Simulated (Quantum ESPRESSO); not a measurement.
# MgO (Periclase): phonons by linear response, part 4 of 5

How does MgO (Periclase) vibrate, and is this structure a minimum?

Quantum ESPRESSO 7.5; DFT LDA, scalar-relativistic, plane waves, PseudoDojo norm-conserving pseudopotentials.

So far. Step 12 (The LO-TO splitting (1 0 0)): The field moves one mode, from 409 to 717 cm⁻¹; the others stay. Step 14 (A changed mass): The top of the path falls from 717 to 600 cm⁻¹, a ratio of 0.84; a mode of that atom alone would give 0.71.

The database entry behind the starting cell differs from later determinations by our own check (about 0.1 % long), so it need not match the best structure at ambient conditions.

## (16) Linear response at Γ, volume × 0.97

Contents of ph.in:

```
phonons
&inputph
   prefix = 'x'
   outdir = './tmp'
   fildyn = 's.dyn'
   tr2_ph = 1.0d-18
   epsil = .true.
/
0.000000000000 0.000000000000 0.000000000000
```

Launch:

```sh
> OMP_NUM_THREADS=1 mpirun -n 4 ph.x -nk 4 -in ph.in > ph.out
```

Output:

```text
[banners, grids, parts of the stress and lines that vanish by symmetry left out]
[banner, memory and clock lines left out]
Program PHONON v.7.5

     ./tmp/x.save/

     IMPORTANT: XC functional enforced from input :
     Exchange-correlation= PW
                           (   1   4   0   0   0   0   0)
     Any further DFT definition will be discarded
     Please, verify this is what you really want

     G-vector sticks info

     Reading collected, re-writing distributed wavefunctions in ./tmp/

     Number and degeneracy of irreps per q-point
       N         xq(1)         xq(2)         xq(3)   N irreps
       1   0.000000000   0.000000000   0.000000000       2
        3   3

     Calculation of q =    0.0000000   0.0000000   0.0000000

     phonons

     bravais-lattice index     =            0
     lattice parameter (alat)  =       5.5030  a.u.
     unit-cell volume          =     117.8386 (a.u.)^3
     number of atoms/cell      =            2
     number of atomic types    =            2
     kinetic-energy cut-off    =      92.0000  Ry
     charge density cut-off    =     368.0000  Ry
     convergence threshold     =      1.0E-18
     beta                      =       0.7000
     number of iterations used =            4
     Exchange-correlation= PW
                           (   1   4   0   0   0   0   0)

     celldm(1)=    5.50302  celldm(2)=    0.00000  celldm(3)=    0.00000
     celldm(4)=    0.00000  celldm(5)=    0.00000  celldm(6)=    0.00000

     crystal axes: (cart. coord. in units of alat)
               a(1) = ( -0.7071  0.0000  0.7071 )
               a(2) = (  0.0000  0.7071  0.7071 )
               a(3) = ( -0.7071  0.7071  0.0000 )

     reciprocal axes: (cart. coord. in units 2 pi/alat)
               b(1) = ( -0.7071 -0.7071  0.7071 )
               b(2) = (  0.7071  0.7071  0.7071 )
               b(3) = ( -0.7071  0.7071 -0.7071 )

     Atoms inside the unit cell:

     Cartesian axes

     site n.  atom      mass           positions (alat units)
        1  Mg     24.3050   tau(    1) = (    0.00000    0.00000    0.00000  )
        2  O      15.9990   tau(    2) = (   -0.70711    0.70711    0.70711  )

     Computing dynamical matrix for
                    q = (   0.0000000   0.0000000   0.0000000 )

     49 Sym.Ops. (with q -> -q+G )

     G cutoff =  282.2863  (  14163 G-vectors)     FFT grid: ( 36, 36, 36)
     number of k points=    72
                       cart. coord. in units 2pi/alat
        k(    1) = (   0.0000000   0.0000000   0.0000000), wk =   0.0011574
        k(    2) = (  -0.0589256   0.0589256  -0.0589256), wk =   0.0092593
        k(    3) = (  -0.1178511   0.1178511  -0.1178511), wk =   0.0092593
        [... further k-points left out ...]

     PseudoPot. # 1 for Mg read from file:
     ./pseudo/Mg.upf
     Pseudo is Norm-conserving, Zval = 10.0
     Using radial grid of 1510 points,  4 beta functions with:
                l(1) =   0
                l(2) =   0
                l(3) =   1
                l(4) =   1

     PseudoPot. # 2 for O  read from file:
     ./pseudo/O.upf
     Pseudo is Norm-conserving + core correction, Zval =  6.0
     Using radial grid of  926 points,  5 beta functions with:
                l(1) =   0
                l(2) =   0
                l(3) =   1
                l(4) =   1
                l(5) =   2

     Mode symmetry, O_h (m-3m)  point group:

     Electric field:
     Dielectric constant
     Born effective charges as d Force / d E

     Atomic displacements:
     There are    2 irreducible representations

     Representation     1      3 modes -  To be done

     Representation     2      3 modes -  To be done

     Alpha used in Ewald sum =   2.8000

     Electric Fields Calculation

      iter #   1   av.it.:   6.0
      thresh= 1.000E-02 alpha_mix =  0.700 |ddv_scf|^2 =  1.689E-08

      iter #   2   av.it.:  11.4
      thresh= 1.300E-05 alpha_mix =  0.700 |ddv_scf|^2 =  1.786E-10

      iter #   3   av.it.:  11.6
      thresh= 1.336E-06 alpha_mix =  0.700 |ddv_scf|^2 =  1.264E-11

      iter #   4   av.it.:  11.6
      thresh= 3.555E-07 alpha_mix =  0.700 |ddv_scf|^2 =  1.584E-13

      iter #   5   av.it.:  11.4
      thresh= 3.981E-08 alpha_mix =  0.700 |ddv_scf|^2 =  4.886E-16

      iter #   6   av.it.:  11.6
      thresh= 2.210E-09 alpha_mix =  0.700 |ddv_scf|^2 =  2.098E-18

      iter #   7   av.it.:  12.0
      thresh= 1.448E-10 alpha_mix =  0.700 |ddv_scf|^2 =  3.469E-20

     End of electric fields calculation

          Dielectric constant in cartesian axis

          (       3.140265453       0.000000000       0.000000000 )
          (       0.000000000       3.140265453      -0.000000000 )
          (       0.000000000      -0.000000000       3.140265453 )

          Effective charges (d Force / dE) in cartesian axis without acoustic sum rule applied (asr)

           atom    1  Mg    Mean Z*:        1.95929
      Ex  (        1.95929        0.00000        0.00000 )
      Ey  (        0.00000        1.95929        0.00000 )
      Ez  (       -0.00000        0.00000        1.95929 )
           atom    2  O     Mean Z*:       -1.95904
      Ex  (       -1.95904        0.00000       -0.00000 )
      Ey  (        0.00000       -1.95904        0.00000 )
      Ez  (       -0.00000        0.00000       -1.95904 )

          Effective charges Sum: Mean:        0.00025
              0.00025        0.00000       -0.00000
              0.00000        0.00025        0.00000
             -0.00000        0.00000        0.00025

          Effective charges (d Force / dE) in cartesian axis with asr applied:
           atom    1  Mg    Mean Z*:        1.95917
      E*x (        1.95917       -0.00000        0.00000 )
      E*y (        0.00000        1.95917       -0.00000 )
      E*z (        0.00000       -0.00000        1.95917 )
           atom    2  O     Mean Z*:       -1.95917
      E*x (       -1.95917        0.00000       -0.00000 )
      E*y (       -0.00000       -1.95917        0.00000 )
      E*z (       -0.00000        0.00000       -1.95917 )

     Representation #   1 modes #   1   2   3

     Self-consistent Calculation

      iter #   1   av.it.:   7.0
      thresh= 1.000E-02 alpha_mix =  0.700 |ddv_scf|^2 =  1.137E-06

      iter #   2   av.it.:  11.8
      thresh= 1.066E-04 alpha_mix =  0.700 |ddv_scf|^2 =  5.707E-09

      iter #   3   av.it.:  11.8
      thresh= 7.554E-06 alpha_mix =  0.700 |ddv_scf|^2 =  1.362E-10

      iter #   4   av.it.:  11.8
      thresh= 1.167E-06 alpha_mix =  0.700 |ddv_scf|^2 =  1.033E-12

      iter #   5   av.it.:  11.9
      thresh= 1.016E-07 alpha_mix =  0.700 |ddv_scf|^2 =  7.377E-16

      iter #   6   av.it.:  12.2
      thresh= 2.716E-09 alpha_mix =  0.700 |ddv_scf|^2 =  2.131E-17

      iter #   7   av.it.:  12.4
      thresh= 4.616E-10 alpha_mix =  0.700 |ddv_scf|^2 =  7.892E-20

     End of self-consistent calculation

     Convergence has been achieved

     Representation #   2 modes #   4   5   6

     Self-consistent Calculation

      iter #   1   av.it.:   7.8
      thresh= 1.000E-02 alpha_mix =  0.700 |ddv_scf|^2 =  4.463E-06

      iter #   2   av.it.:  11.8
      thresh= 2.113E-04 alpha_mix =  0.700 |ddv_scf|^2 =  1.865E-08

      iter #   3   av.it.:  12.3
      thresh= 1.366E-05 alpha_mix =  0.700 |ddv_scf|^2 =  8.823E-11

      iter #   4   av.it.:  12.1
      thresh= 9.393E-07 alpha_mix =  0.700 |ddv_scf|^2 =  5.119E-12

      iter #   5   av.it.:  12.1
      thresh= 2.263E-07 alpha_mix =  0.700 |ddv_scf|^2 =  2.755E-14

      iter #   6   av.it.:  12.0
      thresh= 1.660E-08 alpha_mix =  0.700 |ddv_scf|^2 =  4.100E-17

      iter #   7   av.it.:  11.8
      thresh= 6.403E-10 alpha_mix =  0.700 |ddv_scf|^2 =  2.919E-18

      iter #   8   av.it.:  12.3
      thresh= 1.709E-10 alpha_mix =  0.700 |ddv_scf|^2 =  5.086E-21

     End of self-consistent calculation

     Convergence has been achieved

     Number of q in the star =    1
     List of q in the star:
          1   0.000000000   0.000000000   0.000000000

          Dielectric constant in cartesian axis

          (       3.140265453       0.000000000       0.000000000 )
          (       0.000000000       3.140265453      -0.000000000 )
          (       0.000000000      -0.000000000       3.140265453 )

          Effective charges (d Force / dE) in cartesian axis without acoustic sum rule applied (asr)

           atom    1  Mg    Mean Z*:        1.95929
      Ex  (        1.95929        0.00000        0.00000 )
      Ey  (        0.00000        1.95929        0.00000 )
      Ez  (       -0.00000        0.00000        1.95929 )
           atom    2  O     Mean Z*:       -1.95904
      Ex  (       -1.95904        0.00000       -0.00000 )
      Ey  (        0.00000       -1.95904        0.00000 )
      Ez  (       -0.00000        0.00000       -1.95904 )

          Effective charges Sum: Mean:        0.00025
              0.00025        0.00000       -0.00000
              0.00000        0.00025        0.00000
             -0.00000        0.00000        0.00025

          Effective charges (d Force / dE) in cartesian axis with asr applied:
           atom    1  Mg    Mean Z*:        1.95917
      E*x (        1.95917       -0.00000        0.00000 )
      E*y (        0.00000        1.95917       -0.00000 )
      E*z (        0.00000       -0.00000        1.95917 )
           atom    2  O     Mean Z*:       -1.95917
      E*x (       -1.95917        0.00000       -0.00000 )
      E*y (       -0.00000       -1.95917        0.00000 )
      E*z (       -0.00000        0.00000       -1.95917 )

     Diagonalizing the dynamical matrix

     q = (    0.000000000   0.000000000   0.000000000 )

 **************************************************************************
     freq (    1) =       0.089262 [THz] =       2.977469 [cm-1]
     freq (    2) =       0.089262 [THz] =       2.977469 [cm-1]
     freq (    3) =       0.089262 [THz] =       2.977469 [cm-1]
     freq (    4) =      13.143123 [THz] =     438.407390 [cm-1]
     freq (    5) =      13.143123 [THz] =     438.407390 [cm-1]
     freq (    6) =      13.143123 [THz] =     438.407390 [cm-1]
 **************************************************************************

     Mode symmetry, O_h (m-3m)  point group:

     freq (   1-   3) =          3.0  [cm-1]   --> T_1u G_15  G_4- I
     freq (   4-   6) =        438.4  [cm-1]   --> T_1u G_15  G_4- I
```

It took 2.1 min on 4 MPI ranks of Arm Neoverse V1, shared host.

Read from the output:

| Property | Result |
| --- | --- |
| largest acoustic frequency at the zone centre before the sum rule | 2.98 cm⁻¹ |
| highest optical zone-centre mode (no LO-TO term) | 438.4 cm⁻¹ |
| lowest optical zone-centre mode | 438.4 cm⁻¹ |
| mean high-frequency dielectric constant | 3.140 |
| largest Born charge in size (third of the trace) | 1.959 e |

Born charge (rows field, columns displacement), before the sum rule (e), principal values of the symmetric part by kind of site:

```
atom  atoms with these values    low  middle   high   mean
 Mg1                        1   1.96    1.96   1.96   1.96
  O2                        1  -1.96   -1.96  -1.96  -1.96
```

In full for O2:

```
-1.96  0.00  0.00
 0.00 -1.96  0.00
 0.00  0.00 -1.96
```

High-frequency dielectric tensor:

```
3.14 0.00 0.00
0.00 3.14 0.00
0.00 0.00 3.14
```

The highest optical mode without the LO-TO term lies at 438.4 cm⁻¹.

## (17) Ground state, volume × 1.03

Contents of scf.in:

```
&control
   calculation = 'scf'
   prefix = 'x'
   outdir = './tmp'
   pseudo_dir = './pseudo'
   tprnfor = .true.
   tstress = .true.
/
&system
   ibrav = 0
   nat = 2
   ntyp = 2
   ecutwfc = 92.0
   occupations = 'fixed'
   nbnd = 10
/
&electrons
   conv_thr = 1.0d-12
   mixing_beta = 0.7
   electron_maxstep = 100
/
ATOMIC_SPECIES
 Mg     24.3050  Mg.upf
 O      15.9990  O.upf
CELL_PARAMETERS angstrom
    -2.100755455    0.000000000    2.100755455
     0.000000000    2.100755455    2.100755455
    -2.100755455    2.100755455    0.000000000
ATOMIC_POSITIONS crystal
 Mg     0.000000000   0.000000000   0.000000000
 O      0.500000000   0.500000000   0.500000000
K_POINTS automatic
 12 12 12 0 0 0
```

Launch:

```sh
> OMP_NUM_THREADS=1 mpirun -n 4 pw.x -nk 4 -in scf.in > scf.out
```

Output:

```text
[banners, grids, parts of the stress and lines that vanish by symmetry left out]
[banner, memory and clock lines left out]
Program PWSCF v.7.5

[...]
kinetic-energy cutoff     =      92.0000  Ry
     charge density cutoff     =     368.0000  Ry
     scf convergence threshold =      1.0E-12
[...]
Exchange-correlation= SLA  PW   NOGX NOGC
                           (   1   4   0   0   0   0   0)
[...]
48 Sym. Ops., with inversion, found
[...]
number of k points=    72
[...]
End of self-consistent calculation
[...]
highest occupied, lowest unoccupied level (ev):     7.7836   12.5476
!    total energy              =    -151.83461333 Ry
[...]
convergence has been achieved in  18 iterations
[...]
atom    1 type  1   force =    -0.00000000    0.00000000    0.00000000
     atom    2 type  2   force =     0.00000000   -0.00000000   -0.00000000
     Total force =     0.000000     Total SCF correction =     0.000000
[...]
total   stress  (Ry/bohr**3)                   (kbar)     P=      -47.98
[...]
XML data file, charge density, pseudopotentials, collected wavefunctions
```

The job ended after 9.9 s (4 MPI ranks; 39 s of CPU time).

Read from the output:

* volume per atom: 9.271 Å³
* pressure: -4.798 GPa
* gap on the k-mesh: 4.764 eV

(Continued in part 5 of 5.)

[Host names and launcher messages were left out of these logs when they were recorded.]

[Logs are printed without paths, hosts, clocks, repeated set-up lines and the standing remarks that a program may print on its own settings, such as how far it seeks lower states.]

[Hosts, paths, dates, database ids (printed as entryN), source tags and the programs' standing remarks are cut or masked in the printed files.]
